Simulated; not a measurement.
# ZrSi (CrB type): a single-point run

Aim: a sound single-point run of ZrSi (CrB type). The structure is shown as the input types it.

Computed with an electronic-structure code (DFT PBE, scalar-relativistic, plane waves, PAW, unless a step's input says otherwise).

## (1) Starting point

Symmetry: Cmcm, No. 63, orthorhombic system. Conventional cell: a = 2.644 Å, b = 6.973 Å, c = 2.636 Å, α = 90.00°, β = 90.00°, γ = 90.00°. Zr (site symmetry m2m) is surrounded by 7 Si at 1.92 to 2.05 Å. Si (site symmetry m2m) has 2 Si at 1.72 Å and 7 Zr at 1.92 to 2.05 Å in its first shell of neighbours.

Structure file:

```
CELL_PARAMETERS angstrom
1.32190 -3.48638 0.00000
1.32190 3.48638 0.00000
0.00000 0.00000 2.63619
ATOMIC_POSITIONS crystal
Zr 0.85485 0.14515 0.25000
Zr 0.14515 0.85485 0.75000
Si 0.57892 0.42108 0.25000
Si 0.42108 0.57892 0.75000
```

## (2) The calculation

The input, input.yaml:

```yaml
crystal:
  lattice:
    - [1.32189667, -3.4863771, 0.0]
    - [1.32189667, 3.4863771, 0.0]
    - [0.0, 0.0, 2.63619242]
  atoms:
    - { symbol: Zr, position: [0.8548547091, 0.1451452909, 0.25] }
    - { symbol: Zr, position: [0.1451452909, 0.8548547091, 0.75] }
    - { symbol: Si, position: [0.5789163636, 0.4210836364, 0.25] }
    - { symbol: Si, position: [0.4210836364, 0.5789163636, 0.75] }
basis:
  ecutwfc: 420
  ecutrho_ratio: 4
kpoints:
  mp_grid: { grid: [10, 10, 10] }
hamiltonian:
  xc: pbe
scf:
  occupations: { method: gaussian, width: 0.05 }
  max_iter: 50
output:
  forces: true
  stress: true
```

Command:

```
dft run input.yaml --threads 2 --pin off --max-ram 2662MiB --backend cpu --events-out ev --progress --plain --runs-dir out
```

**Question.** How will this run end, and is anything wrong with its input?

The run converged and reported no error. It gives a pressure of 1031 GPa and a largest force of 9.3 eV/Å, which is large; a structure far from rest gives such values too, whatever the setting.

The structure is squeezed far below its natural size. The shortest distance in the input is 1.72 Å, between atoms 3 (Si) and 4 (Si).

The cure: restore the intended size.

Of two timed runs behind this (inputs of 4 atoms), the shorter took 7.4 s of wall time and the longer 85 s, on 2 threads of Arm Neoverse N1. For example: PBE single point, 85 s. The hosts were shared with other jobs. The program was a development build.
